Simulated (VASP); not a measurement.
# Ga2AsP (Cm) in VASP: settings compared, part 2 of 2

VASP 6.6.1. The steps go on from the part before.

**4. Relaxation of cell and atoms, LDA**

INCAR reads:

```
PREC = Accurate
ENCUT = 300
EDIFF = 1E-6
ISMEAR = 0
SIGMA = 0.02
LREAL = F
LASPH = T
NELM = 100
ALGO = Normal
ISIF = 3
LWAVE = F
LCHARG = F
GGA = CA
IBRION = 2
NSW = 60
EDIFFG = -0.01
KPAR = 2
```

KPOINTS reads:

```
Automatic mesh
0
Gamma
  2 2 2
```

POSCAR reads:

```
Ga2AsP
1.0
   -2.8004517700     -5.6009035400      2.8004517700
    2.8004517700      2.8004517700      5.6009035400
   -5.6009035400      5.6009035400      0.0000000000
Ga P As
8 4 4
Direct
    0.0000000000      0.0000000000      0.0000000000
    0.0000000000      0.0000000000      0.5000000000
    0.5000000000      0.2500000000      0.3750000000
    0.0000000000      0.5000000000      0.2500000000
    0.5000000000      0.7500000000      0.1250000000
    0.5000000000      0.2500000000      0.8750000000
    0.0000000000      0.5000000000      0.7500000000
    0.5000000000      0.7500000000      0.6250000000
    0.1250000000      0.1875000000      0.2812500000
    0.6250000000      0.4375000000      0.1562500000
    0.1250000000      0.1875000000      0.7812500000
    0.6250000000      0.4375000000      0.6562500000
    0.1250000000      0.6875000000      0.0312500000
    0.1250000000      0.6875000000      0.5312500000
    0.6250000000      0.9375000000      0.4062500000
    0.6250000000      0.9375000000      0.9062500000
```

Potentials or basis: VASP PAW LDA potentials, release 64 (Ga_d, P, As).

Command:

```console
$ cat potpaw_LDA.64/Ga_d/POTCAR potpaw_LDA.64/P/POTCAR potpaw_LDA.64/As/POTCAR > POTCAR
$ mpirun -np 8 vasp_std > vasp.out
```

OUTCAR:

```text
PREC = Accurate
   ENCUT = 300
   EDIFF = 1E-6
   ISMEAR = 0
   LREAL = F
   LASPH = T
   NELM = 100
   ISIF = 3
   GGA = CA
   IBRION = 2
   NSW = 60
   EDIFFG = -0.01

 ion  position               nearest neighbor table
   1  0.000  0.000  0.000-   9 2.43  11 2.43  13 2.43  16 2.43
   2  0.000  0.000  0.500-   9 2.43  11 2.43  14 2.43  15 2.43
   3  0.500  0.250  0.375-   9 2.43  10 2.43  12 2.43  15 2.43
   4  0.000  0.500  0.250-   9 2.43  10 2.43  13 2.43  14 2.43
   5  0.500  0.750  0.125-  10 2.43  13 2.43  15 2.43  16 2.43
   6  0.500  0.250  0.875-  10 2.43  11 2.43  12 2.43  16 2.43
[... 8 lines left out ...]
  15  0.625  0.938  0.406-   2 2.43   3 2.43   5 2.43   8 2.43
  16  0.625  0.938  0.906-   1 2.43   5 2.43   6 2.43   8 2.43

  LATTYP: Found a triclinic cell.
 ALAT       =     7.9208737478
 B/A-ratio  =     2.1794494718
 C/A-ratio  =     2.5000000000
 COS(alpha) =     0.0229415734
 COS(beta)  =     0.6000000000
 COS(gamma) =     0.8029550685

  Lattice vectors:

 A1 = (   5.6009035400,  -5.6009035400,   0.0000000000)
 A2 = (  16.8027106200,  -2.8004517700,   2.8004517700)
 A3 = (  -2.8004517700, -19.6031623900,   0.0000000000)

Analysis of symmetry for initial positions (statically):
=====================================================================
 Subroutine PRICEL returns following result:

  LATTYP: Found a base centered monoclinic cell.
 ALAT       =    13.1352831166
 B/A-ratio  =     0.3015113446
 C/A-ratio  =     0.5222329679
 COS(beta)  =    -0.1740776560

  Lattice vectors:

 A1 = (  -5.6009035400,  -2.8004517700,   2.8004517700)
 A2 = (  -2.8004517700,  -5.6009035400,   2.8004517700)
 A3 = (   2.8004517700,   2.8004517700,   5.6009035400)

   2 primitive cells build up your supercell.

 Routine SETGRP: Setting up the symmetry group for a
 triclinic supercell.

 Subroutine GETGRP returns: Found  1 space group operations
 (whereof  1 operations were pure point group operations)
[... 180 lines left out ...]
 cond. band min:       4.6538343668   @ k =   0.0000   0.0000   0.0000
 fundamental gap:      0.7548880664
 Fermi energy:         3.9961755075

 k-point     1 :       0.0000    0.0000    0.0000
  band No.  band energies     occupation
      1     -11.0210      2.00000
      2     -11.0115      2.00000
      3     -11.0054      2.00000
      4     -10.9781      2.00000
      5     -10.9409      2.00000
      6     -10.9374      2.00000
[... 685 lines left out ...]
     83       7.4198      0.00000
     84       7.4198      0.00000
 [bands above 84 left out]

------------------------ aborting loop because EDIFF is reached ----------------------------------------

  FORCE on cell =-STRESS in cart. coord.  units (eV):
  Direction    XX          YY          ZZ          XY          YZ          ZX
  --------------------------------------------------------------------------------------
  -------------------------------------------------------------------------------------
  Total       -8.5522793     -8.5435955     -9.7573759     -1.1869408      0.0017457      0.0083292
  in kB      -38.9931377    -38.9535447    -44.4876377     -5.4117205      0.0079595      0.0379759
  external PRESSURE =     -40.8114400 kB  Pullay stress =       0.0000000 kB
[... 131 lines left out ...]
  FREE ENERGIE OF THE ION-ELECTRON SYSTEM (eV)
  ---------------------------------------------------
  free  energy   TOTEN  =       -79.8116912800 eV

  energy  without entropy=      -79.8116912800  energy(sigma->0) =      -79.81169128

[... ionic steps 4 to 19 ...]

--------------------------------------- Ionic step       20  -------------------------------------------

 number of electron     144.0000130 magnetization

------------------------ aborting loop because EDIFF is reached ----------------------------------------
[... 95 lines left out ...]
--------------------------------------- Ionic step       22  -------------------------------------------

 number of electron     144.0000128 magnetization

 Free energy of the ion-electron system (eV)
  ---------------------------------------------------
  ext. energy  EPLUGINS =         0.00000000
  ---------------------------------------------------
  free energy    TOTEN  =       -79.90148163 eV

  energy without entropy =      -79.90148163  energy(sigma->0) =      -79.90148163

 E-fermi :   4.6277     XC(G=0): -10.1727

 val. band max:        4.4811190682   @ k =   0.0000   0.0000   0.0000
 cond. band min:       5.6567660312   @ k =   0.0000   0.0000   0.0000
 fundamental gap:      1.1756469629
 Fermi energy:         4.6276667919

 k-point     1 :       0.0000    0.0000    0.0000
  band No.  band energies     occupation
      1     -10.5388      2.00000
      2     -10.5318      2.00000
      3     -10.5282      2.00000
      4     -10.5271      2.00000
      5     -10.5185      2.00000
      6     -10.5083      2.00000
[... 685 lines left out ...]
     83       8.1521      0.00000
     84       8.1521      0.00000
 [bands above 84 left out]

------------------------ aborting loop because EDIFF is reached ----------------------------------------

  FORCE on cell =-STRESS in cart. coord.  units (eV):
  Direction    XX          YY          ZZ          XY          YZ          ZX
  --------------------------------------------------------------------------------------
  -------------------------------------------------------------------------------------
  Total        0.0013544      0.0014478     -0.0092368     -0.0067444      0.0011552     -0.0005078
  in kB        0.0065365      0.0069871     -0.0445773     -0.0325490      0.0055751     -0.0024505
  external PRESSURE =      -0.0103512 kB  Pullay stress =       0.0000000 kB
[... 31 lines left out ...]
  FREE ENERGIE OF THE ION-ELECTRON SYSTEM (eV)
  ---------------------------------------------------
  free  energy   TOTEN  =       -79.9014816303 eV

  energy  without entropy=      -79.9014816303  energy(sigma->0) =      -79.90148163

 reached required accuracy - stopping structural energy minimisation
```

Run time: 2.8 min. Hardware: 8 MPI ranks of Intel Xeon Platinum 8559C (Emerald Rapids), shared host; peak memory 0.18 GiB.

The run converged, but some of its settings lie outside the range that counts as converged, so its numbers aren't taken as properties of the crystal.

Results:

```
Free energy                            : -79.9015 eV
Relaxed volume                         : 20.75 Å³/atom
Relaxed cell                           : a = 6.723 Å, b = 6.704 Å, c = 7.821 Å, α = 89.98°, β = 106.86°, γ = 99.77°
Space group after relaxing (to 0.05 Å) : Cm (No. 8)
Energy gained by relaxing              : 27.8 meV/atom
Ionic steps                            : 22
Largest force after relaxing           : 0.006 eV/Å
Band gap on the k mesh                 : 1.18 eV
```

Caveat: the k mesh is coarse (spacing up to 0.49 Å⁻¹), so the values aren't converged; the cutoff is under 1.25 times the usual one of these potentials, so pressure, stress and relaxed cells hold a basis-set (Pulay) error.
